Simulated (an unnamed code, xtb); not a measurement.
Computed against measured: dipole moment

8 molecules with nitrogen; the dipole moment in D, computed less measured. Shapes, held fixed at every level: PBE0-D4/def2-TZVP. No vibrational averaging. Dipoles are compared by magnitude; molecules under 1 D, whose direction can flip, are left out. Programs: unnamed code, xtb 6.7.1, xtb 6.7.1 later snapshot. Measured values: NIST CCCBDB.

Levels: A = GFN2-xTB; B = PBE-D4/def2-TZVPP; C = r2SCAN-D4/def2-TZVPP; D = B3LYP-D4/def2-TZVPP; E = wB97M-V/def2-TZVPP.

```json
{"molecule": "HNC (hydrogen isocyanide)", "measured": "3.05", "A": "-0.33", "B": "+0.09", "C": "+0.09", "D": "+0.03", "E": "+0.02"}
{"molecule": "NH3 (ammonia)", "measured": "1.47", "A": "+0.35", "B": "+0.10", "C": "+0.12", "D": "+0.13", "E": "+0.14"}
{"molecule": "CH2N2 (SMILES N#CN)", "measured": "4.32", "A": "+0.38", "B": "+0.28", "C": "+0.39", "D": "+0.32", "E": "+0.30"}
{"molecule": "C2F3N (cyanotrifluoromethane)", "measured": "1.33", "A": "-1.16", "B": "+0.15", "C": "+0.16", "D": "+0.07", "E": "+0.07"}
{"molecule": "C2H3N (isocyanomethane)", "measured": "3.85", "A": "-0.46", "B": "+0.12", "C": "+0.12", "D": "+0.03", "E": "-0.04"}
{"molecule": "C3H2N2 (SMILES N#CCC#N)", "measured": "3.73", "A": "+0.12", "B": "+0.04", "C": "+0.15", "D": "+0.13", "E": "+0.13"}
{"molecule": "C3H3NO (oxazole)", "measured": "1.50", "A": "+0.20", "B": "+0.06", "C": "+0.07", "D": "+0.06", "E": "+0.07"}
{"molecule": "C4H5N (pyrrole)", "measured": "1.84", "A": "+0.25", "B": "+0.09", "C": "+0.10", "D": "+0.07", "E": "+0.11"}
```

Q: Sum up the errors.

A: 
| level | kind | mean error | mean absolute error | worst case |
| --- | --- | --- | --- | --- |
| GFN2-xTB | semi-empirical | -0.081 | 0.406 | C2F3N |
| PBE-D4/def2-TZVPP | GGA | +0.116 | 0.116 | CH2N2 |
| r2SCAN-D4/def2-TZVPP | meta-GGA | +0.150 | 0.150 | CH2N2 |
| B3LYP-D4/def2-TZVPP | global hybrid | +0.105 | 0.105 | CH2N2 |
| wB97M-V/def2-TZVPP | range-separated hybrid | +0.100 | 0.110 | CH2N2 |

On this set B3LYP-D4/def2-TZVPP has the smallest mean absolute error and GFN2-xTB the largest. PBE-D4/def2-TZVPP is too high in 8 of 8; r2SCAN-D4/def2-TZVPP is too high in 8 of 8; B3LYP-D4/def2-TZVPP is too high in 8 of 8; wB97M-V/def2-TZVPP is too high in 7 of 8. The tabulated values of C2F3N, C4H5N are in doubt (older tables, estimates, or at odds with other calculations) and kept here. Over the 6 molecules whose values aren't doubted the mean absolute errors are A 0.307; B 0.115; C 0.157; D 0.117; E 0.117. The smallest two are near a tie. The set is small.

Wall times: PBE-D4/def2-TZVPP single point in the unnamed code (8 runs, 3 to 10 atoms), 0.3 to 2.7 s each on 2 to 4 threads; B3LYP-D4/def2-TZVPP single point in the unnamed code (8 runs, 3 to 10 atoms), 0.4 to 3.8 s each on 2 to 4 threads; r2SCAN-D4/def2-TZVPP single point in the unnamed code (8 runs, 3 to 10 atoms), 0.55 to 5.5 s each on 2 to 4 threads; wB97M-V/def2-TZVPP single point in the unnamed code (8 runs, 3 to 10 atoms), 0.81 to 11 s each on 2 to 4 threads; PBE0-D4/def2-TZVP vibrational analysis in the unnamed code (8 runs, 3 to 10 atoms), 2.4 s to 1.9 min each on 2 to 4 threads. They ran on various AMD EPYC, Arm Neoverse and Intel Xeon processors (where recorded). Each time covers all that its run computed. Some hosts were shared with other jobs. The unnamed code was a development build.
